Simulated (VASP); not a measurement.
# MgS: deformation potentials

MgS, Fm-3m (no. 225), 2 atoms in the cell. PBE, deformation potentials by finite strains; PAW potentials S, Mg (PBE set).

Variation: hydrostatic, xx deformation; Step (strain; for the hydrostatic kind the relative change of volume): 0.01; Strains: hydrostatic, xx.

## Input

INCAR.step1:
```
ALGO     = Normal         # electronic algorithm
EDIFF    = 1E-8           # SCF threshold, eV
EDIFFG   = -0.001         # ionic threshold
EFERMI   = MIDGAP       
ENCUT    = 340            # plane-wave cutoff, eV
GGA      = PE             # functional
IBRION   = 2              # ionic algorithm
ISIF     = 3              # what is computed and relaxed
ISMEAR   = 0              # smearing method
LASPH    = T              # aspherical terms in the spheres
LCHARG   = F              # write CHGCAR
LREAL    = F              # projectors in reciprocal space
LWAVE    = F              # write WAVECAR
NELM     = 100            # most SCF steps
NSW      = 60             # ionic steps
PREC     = Accurate       # precision mode
SIGMA    = 0.01           # smearing width, eV
```

INCAR.step2, as INCAR.step1 but for:
```
- EDIFFG = -0.001
- IBRION = 2
- ISIF = 3
- NSW = 60
+ ISYM = 0
+ NBANDS = 12
```

INCAR.step3, as INCAR.step2 but for:
```
- ISYM = 0
+ ICORELEVEL = 1
```

INCAR.step5, as INCAR.step3 but for:
```
- ICORELEVEL = 1
- NBANDS = 12
+ EDIFFG = -0.001
+ IBRION = 2
+ ISIF = 2
+ NSW = 40
```

KPOINTS.step1:
```
k-points
0
Gamma
  10 10 10
```

KPOINTS.step2:
```
k-points
0
Gamma
  12 12 12
```

KPOINTS.step3:
```
k-points
0
Gamma
  7 7 7
```

KPOINTS_OPT:
```
Gamma, valence top, conduction bottom
5
Reciprocal
 0.0000000000  0.0000000000  0.0000000000 1
 0.0000000000  0.0000000000  0.0000000000 1
 0.5000000000  0.5000000000  0.0000000000 1
 0.0000000000  0.5000000000  0.5000000000 1
 0.5000000000  0.0000000000  0.5000000000 1
```

POSCAR.step1:
```
MgS
1.0
    0.0000000000      2.6016500000      2.6016500000
    2.6016500000      0.0000000000      2.6016500000
    2.6016500000      2.6016500000      0.0000000000
S Mg
1 1
Direct
    0.5000000000      0.5000000000      0.5000000000
    0.0000000000      0.0000000000      0.0000000000
```

POSCAR.step2:
```
S  Mg
 1.0000000000000000
     0.0000000000000000    2.6116041559705105    2.6116041559705105
     2.6116041559705105    0.0000000000000000    2.6116041559705105
     2.6116041559705105    2.6116041559705105   -0.0000000000000000
 S   Mg
   1   1
Direct
  0.5000000000000000  0.5000000000000000  0.5000000000000000
  0.0000000000000000  0.0000000000000000 -0.0000000000000000
```

POSCAR.step3:
```
S  Mg
 1.0000000000000000
     0.0000000000000000    2.6029133015883317    2.6029133015883317
     2.6029133015883317    0.0000000000000000    2.6029133015883317
     2.6029133015883317    2.6029133015883317   -0.0000000000000000
 S   Mg
   1   1
Direct
  0.5000000000000000  0.5000000000000000  0.5000000000000000
  0.0000000000000000  0.0000000000000000 -0.0000000000000000
```

POSCAR.step4:
```
S  Mg
 1.0000000000000000
     0.0000000000000000    2.6203240282035130    2.6203240282035130
     2.6203240282035130    0.0000000000000000    2.6203240282035130
     2.6203240282035130    2.6203240282035130   -0.0000000000000000
 S   Mg
   1   1
Direct
  0.5000000000000000  0.5000000000000000  0.5000000000000000
  0.0000000000000000  0.0000000000000000 -0.0000000000000000
```

POSCAR.step5:
```
S  Mg
 1.0000000000000000
     0.0000000000000000    2.6116041559705105    2.6116041559705105
     2.5854881144108055    0.0000000000000000    2.6116041559705105
     2.5854881144108055    2.6116041559705105    0.0000000000000000
 S   Mg
   1   1
Direct
  0.5000000000000000  0.5000000000000000  0.5000000000000000
  0.0000000000000000  0.0000000000000000  0.0000000000000000
```

POSCAR.step6:
```
S  Mg
   1.00000000000000
     0.0000000000000000    2.6116041559705105    2.6116041559705105
     2.5854881144108055    0.0000000000000000    2.6116041559705105
     2.5854881144108055    2.6116041559705105    0.0000000000000000
  S               Mg
     1     1
Direct
     0.5000000000000000    0.5000000000000000    0.5000000000000000
     0.0000000000000000    0.0000000000000000    0.0000000000000000
```

POSCAR.step7:
```
S  Mg
 1.0000000000000000
     0.0000000000000000    2.6116041559705105    2.6116041559705105
     2.6377201975302156    0.0000000000000000    2.6116041559705105
     2.6377201975302156    2.6116041559705105    0.0000000000000000
 S   Mg
   1   1
Direct
  0.5000000000000000  0.5000000000000000  0.5000000000000000
  0.0000000000000000  0.0000000000000000 -0.0000000000000000
```

POSCAR.step8:
```
S  Mg
   1.00000000000000
     0.0000000000000000    2.6116041559705105    2.6116041559705105
     2.6377201975302156    0.0000000000000000    2.6116041559705105
     2.6377201975302156    2.6116041559705105    0.0000000000000000
  S               Mg
     1     1
Direct
     0.5000000000000000    0.5000000000000000    0.5000000000000000
     0.0000000000000000    0.0000000000000000    0.0000000000000000
```

Commands (each step's output is kept before the next begins):
```
cat potpaw_PBE.64/S/POTCAR potpaw_PBE.64/Mg/POTCAR > POTCAR
cp INCAR.step1 INCAR
cp KPOINTS.step1 KPOINTS
cp POSCAR.step1 POSCAR
mpirun -np 2 vasp_std > vasp.out
cp CONTCAR POSCAR
cp INCAR.step2 INCAR
cp KPOINTS.step2 KPOINTS
cp POSCAR.step2 POSCAR
mpirun -np 2 vasp_std > vasp.out
cp INCAR.step3 INCAR
cp KPOINTS.step3 KPOINTS
cp POSCAR.step3 POSCAR
mpirun -np 2 vasp_std > vasp.out
cp POSCAR.step4 POSCAR
mpirun -np 2 vasp_std > vasp.out
cp INCAR.step5 INCAR
cp POSCAR.step5 POSCAR
mpirun -np 2 vasp_std > vasp.out
cp INCAR.step3 INCAR
cp POSCAR.step6 POSCAR
mpirun -np 2 vasp_std > vasp.out
cp INCAR.step5 INCAR
cp POSCAR.step7 POSCAR
mpirun -np 2 vasp_std > vasp.out
cp INCAR.step3 INCAR
cp POSCAR.step8 POSCAR
mpirun -np 2 vasp_std > vasp.out
```

## Result

- Gap deformation potential per relative change of volume (eV): -2.21
- The same for the direct gap at Gamma per relative change of volume (eV): -7.79
- Gap deformation potential per strain xx, mean over the states that are equal without strain (eV): -2.20
- The same for the direct gap at Gamma per strain xx, mean over the states that are equal without strain (eV): -7.79

Shift of the valence top, mean over its states that are equal at rest, against the deepest core levels (eV):

| k point | per relative change of volume | per strain xx |
|---|---|---|
| 0.000 0.000 0.000 | 2.56 | 2.56 |

Shift of the conduction bottom, mean over its states that are equal at rest, against the deepest core levels (eV):

| k point | per relative change of volume | per strain xx |
|---|---|---|
| 0.500 0.500 0.000 | 0.36 | -1.34 |
| 0.000 0.500 0.500 | 0.36 | 3.77 |
| 0.500 0.000 0.500 | 0.36 | -1.34 |

Limits: Shifts of single edges take the deepest core levels as the reference, which a strain moves a little too.

VASP 6.6.1 took 152 s on 2 cores (Intel Xeon Platinum 8259CL @ 2.50GHz (Skylake/Cascade Lake)), a shared host.
